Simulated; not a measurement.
The guess for Co2Si was proposed by analogy with related compounds (Pnma, No. 62). Its size is a guess.

```cif
data_structure
_symmetry_space_group_name_H-M 'Pnma'
_symmetry_Int_Tables_number 62
_cell_length_a 4.9700
_cell_length_b 3.7800
_cell_length_c 7.1800
_cell_angle_alpha 90.000
_cell_angle_beta 90.000
_cell_angle_gamma 90.000
_cell_volume 134.89
loop_
_atom_site_label
_atom_site_type_symbol
_atom_site_symmetry_multiplicity
_atom_site_Wyckoff_symbol
_atom_site_fract_x
_atom_site_fract_y
_atom_site_fract_z
_atom_site_occupancy
Co1 Co 4 c 0.82600 0.75000 0.43800 1
Co2 Co 4 c 0.46200 0.75000 0.71800 1
Si1 Si 4 c 0.70200 0.25000 0.61100 1
```

All numbers below come from DFT PBE, scalar-relativistic, plane waves, PAW. Cutoff 420 eV, Gaussian smearing, Γ-centred meshes. Cell and atoms relax first on a coarse mesh, the cell is then made exact in the group found at 0.06 to 0.08 Å, and last on a converged mesh; the steps can't lower the symmetry of their start. Collinear spin, starting moments Co 3.0 (×8) μB.

A guess keeps its type if space group and coordination stay and the shape of the cell changes little (axis ratios within about 15 %, angles within 6°); the volume may change.

Question: Does it keep its structure type, or change into something else?

Answer: It keeps its type. The symmetry stays Pnma (No. 62). The volume per atom shrinks by 5.4 %, from 11.2 to 10.6 Å³. The shortest distance goes from 2.34 Å (Co–Si) to 2.29 Å (Co–Si). Counting neighbours within 15 % of an atom's shortest distance, the start has Co 10/13, Si 10 and the end Co 10/13, Si 10.

The last run used collinear spin, a 6×8×6 mesh (in the run's order of axes) for its 12-atom cell and Gaussian smearing of 0.10 eV. The magnetic state reached may not be the lowest. A structure relaxed within its symmetry needn't be a true minimum.

In counts of neighbours, a slash parts the counts of unlike sites.

Of two of the runs behind this (PBE cell relaxation; inputs of 12 atoms), the shorter took 3.4 min of wall time and the longer 3.9 min, on 1 to 4 threads of Arm Neoverse V2. Launch command of the longer: `dft run input.yaml --threads 4 --pin off --max-ram 10240MiB --backend cpu --events-out ev --progress --plain --runs-dir out`. The hosts were shared, so the times are rough. The program was a development build.
